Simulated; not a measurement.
Method: DFT PBE, scalar-relativistic, plane waves, PAW. Cutoff 420 eV, Γ-centred meshes of about 0.25 Å⁻¹ or finer for metals and 0.3 Å⁻¹ for insulators (2π included), Gaussian smearing. No spin polarisation.

Temperature and zero-point effects are left out.

Compare these two cells of Li₃ZrN₂, each relaxed at this level.

A.

Space group Imm2 (No. 44). a = 3.136 Å, b = 10.093 Å, c = 5.038 Å, α = 90.00°, β = 90.00°, γ = 90.00°
| atom | site | symmetry | x | y | z |
| --- | --- | --- | --- | --- | --- |
| Li | 4d | m.. | 0.5000 | 0.2645 | 0.2888 |
| Li | 2b | mm2 | 0.5000 | 0.0000 | 0.6552 |
| Zr | 2a | mm2 | 0.0000 | 0.0000 | 0.0855 |
| N | 4d | m.. | 0.5000 | 0.1356 | 0.9704 |

B.

Space group P-4m2 (No. 115). a = 3.622 Å, b = 3.622 Å, c = 5.201 Å, α = 90.00°, β = 90.00°, γ = 90.00°
```
atom  site  symmetry       x       y       z
  Li    1b      -4m2  0.5000  0.5000  0.0000
  Li    1c      -4m2  0.5000  0.5000  0.5000
  Li    1d      -4m2  0.0000  0.0000  0.5000
  Zr    1a      -4m2  0.0000  0.0000  0.0000
   N    2g      2mm. 0.0000  0.5000  0.2255
```

Question: Which form is favoured at zero pressure, and by what margin per atom?

Answer: They are level within the accuracy (4 meV/atom apart, with A the lower in these runs). A has space group Imm2 (No. 44), 13.3 Å³/atom and no gap on its mesh; B has space group P-4m2 (No. 115), 11.4 Å³/atom and no gap. Counting N atoms around Li and Zr (those within 1.25 times the shortest such distance or 1.15 times the sum of covalent radii; a slash parts the counts of unlike sites), A has Li 2/3, Zr 4 and B has Li 4, Zr 4. In A, Li on a site of symmetry m is surrounded by 3 N at 2.07–2.08 Å, 1 Zr at 2.81 Å, 9 Li at 2.93–3.25 Å and 2 Zr at 3.26 Å; Zr is surrounded by 4 N at 2.16 Å, 4 Li at 2.68–2.81 Å, 2 Zr at 3.14 Å and 6 Li at 3.26–3.27 Å; N is surrounded by 4 Li at 2.07–2.10 Å and 2 Zr at 2.16 Å; 1 more site not described. In B, Li on its first site is surrounded by 4 N at 2.16 Å, 4 Zr at 2.56 Å and 2 Li at 2.60 Å; Zr is surrounded by 4 N at 2.16 Å, 6 Li at 2.56–2.60 Å and 4 Zr at 3.62 Å; N is surrounded by 2 Li at 2.16 Å, 2 Zr at 2.16 Å and 4 Li at 2.31 Å; 2 more sites not described. Both come from trial cells of a structure search, whose lowest cell (P4mm, 14.6 Å³/atom) lies 74 meV/atom below the lower of the two.

For metals, differences of a few meV/atom aren't resolved. Trial moments fell under 0.15 μB along the way in Imm2 and P-4m2; another start might hold them. Cells relaxed within their symmetry can be saddle points. Some structure types and database cells were kept out of the candidates from the start, so a known form may be missing.

Wall time of the runs with 6 atoms in the input, where recorded: PBE single point (2 runs), 20 to 54 s each; PBE cell relaxation (3 runs), 60 s to 5.4 min each. They ran on one thread of Intel Xeon at 2.7 GHz. Launch command: `dft run input.yaml --threads 1 --pin off --max-ram 2560MiB --backend cpu --events-out ev --progress --plain --runs-dir out`. Each time covers all that its run computed. The hosts were shared with other jobs. The program was a development build.
